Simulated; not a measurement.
A free-standing Janus 1T monolayer of BiTeI, relaxed with r2SCAN in a PAW code. The sheet's in-plane cell has a = 4.402 Å, b = 4.402 Å (γ = 120.0°), and its outermost atoms lie 3.76 Å apart along the normal. Bi has 3 Te at 3.05 Å and 3 I at 3.27 Å; Te has 3 Bi at 3.05 Å; I has 3 Bi at 3.27 Å.

The axes x, y and z are those of this cell:
```
CELL_PARAMETERS angstrom
4.40184 0.00000 0.00000
-2.20092 3.81211 0.00000
0.00000 0.00000 30.79528
ATOMIC_POSITIONS crystal
Bi 0.00000 0.00000 0.29629
Te 0.33333 0.66667 0.35123
I 0.66667 0.33333 0.22924
```
Two periodic directions, a and b.

Unstrained: The r2SCAN gap is indirect, 1.821 eV (Γ–K (0.28 of the way from Γ) to Γ), below the direct gap of 2.195 eV at Γ–M (0.10 of the way from Γ). Meshes: r2SCAN 6×6×1. Strains are changes of length per length. After each strain the atoms were relaxed again with r2SCAN within the symmetry that the strain leaves, so tilts or polar shifts that break it weren't tested; points keep the names that they have in the unstrained zone. No spin polarisation and no zero-point or thermal motion; the cell was built from a prototype and may be hypothetical.

**Question.** Estimate what uniaxial +0.5 % along y, other directions held does to the gap.

**Answer.** r2SCAN: the gap goes from 1.821 to 1.799 eV (-0.022 eV). The r2SCAN energy rises by 0.2 meV an atom.

**Question.** Apply in-plane biaxial -4.0 %. How far does the gap move, against the unstrained cell?

**Answer.** r2SCAN: the gap goes from 1.821 to 2.142 eV (+0.321 eV); the edges go from Γ–K (0.28) → Γ to (-0.089, 0.172, 0) → Γ. The r2SCAN energy rises by 22.2 meV an atom.

**Question.** Apply in-plane biaxial -0.5 %. How far does the gap move, against the unstrained cell?

**Answer.** r2SCAN: the gap goes from 1.821 to 1.858 eV (+0.037 eV); the edges go from Γ–K (0.28) → Γ to (-0.094, 0.182, 0) → Γ. The r2SCAN energy rises by 0.2 meV an atom.

Spin-orbit coupling is left out; in compounds of Pb, Bi, Tl or Hg it can lower a gap by up to about 1 eV, split its edges or invert the bands.

Where an edge lies off the special points, it is a point of the mesh or the k point where a search put PBE's edge or least direct gap, reused for the other functionals, whose own edges may lie a little apart.

Coordinates of k points refer to the reciprocal vectors of the primitive cell of the runs.

Time and hardware: 4 timed runs behind this (r2SCAN single point; inputs of 3 atoms) needed 26 to 41 s of wall time each, on 4 threads of Intel Xeon at 2.5 GHz (Skylake/Cascade Lake). Launch command: `dft run input.yaml --threads 4 --pin off --max-ram 5529MiB --backend cpu --events-out ev --progress --plain --runs-dir out`. The hosts were shared with other jobs. The program was a development build.
